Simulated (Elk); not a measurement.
# Turning relativity up and down in Pt (bcc type)

```
CELL_PARAMETERS angstrom
-1.57608 1.57608 1.57608
1.57608 -1.57608 1.57608
1.57608 1.57608 -1.57608
ATOMIC_POSITIONS crystal
Pt 0.00000 0.00000 0.00000
```

The cell is a prototype at a set volume, not relaxed; it needn't be the stable phase.

Level of theory: DFT with PBE, with spin–orbit coupling, in Elk 11.2.3 (with local patches); a Γ-centred 17×17×17 k mesh, Fermi–Dirac smearing of 0.082 eV, R·Kmax = 7.5, lmax = 8, sphere radii Pt 2.45 bohr, no spin polarisation. all-electron APW+lo with Dirac cores.

Elk adds spin–orbit coupling in a second variation, which leaves splittings of heavy p states low (gaps of thallium halides came out 0.2 eV above those of Dirac's equation). Elk's basis wasn't converged run by run.

The speed of light is multiplied by the factor in the first column at a fixed cell: 100 is the non-relativistic limit, and factors under 1 make relativity stronger than in nature. Core levels are depths below the Fermi level (valence top where gapped); d and s states are counted within 12 eV under the Fermi level.

| c/c0 | N(EF), interpolated DOS (states/eV/atom) | Pt 5s (eV) | Pt 4p splitting (eV) | centre of filled d (eV) | filled s in the sphere (e) | sphere electrons − Z, Pt |
| --- | --- | --- | --- | --- | --- | --- |
| 1 | 1.07 | 98.3 | 90.54 | -2.91 | ? | -1.709 |
| 1.15 | 1.04 | 91.6 | 63.94 | ? | 0.40 | -1.684 |
| 1.3 | 1.03 | 87.5 | 47.90 | -2.84 | 0.37 | -1.666 |
| 100 | 1.03 | 75.2 | 0.01 | -2.83 | 0.29 | ? |

Problem. Fill in "centre of filled d (eV)" for the row "1.15".

Solution. -2.86.

Problem. Fill in "filled s in the sphere (e)" for the row "1".

Solution. 0.46.

Problem. Fill in "sphere electrons − Z, Pt" for the row "100".

Solution. -1.589.

Run times: 4 timed runs behind this took 3.3 to 5.1 min of wall time each, on one thread of Intel Xeon 6975P-C (Granite Rapids). Launch command: `OMP_NUM_THREADS=1 elk`. The hosts were shared, so the times are rough.
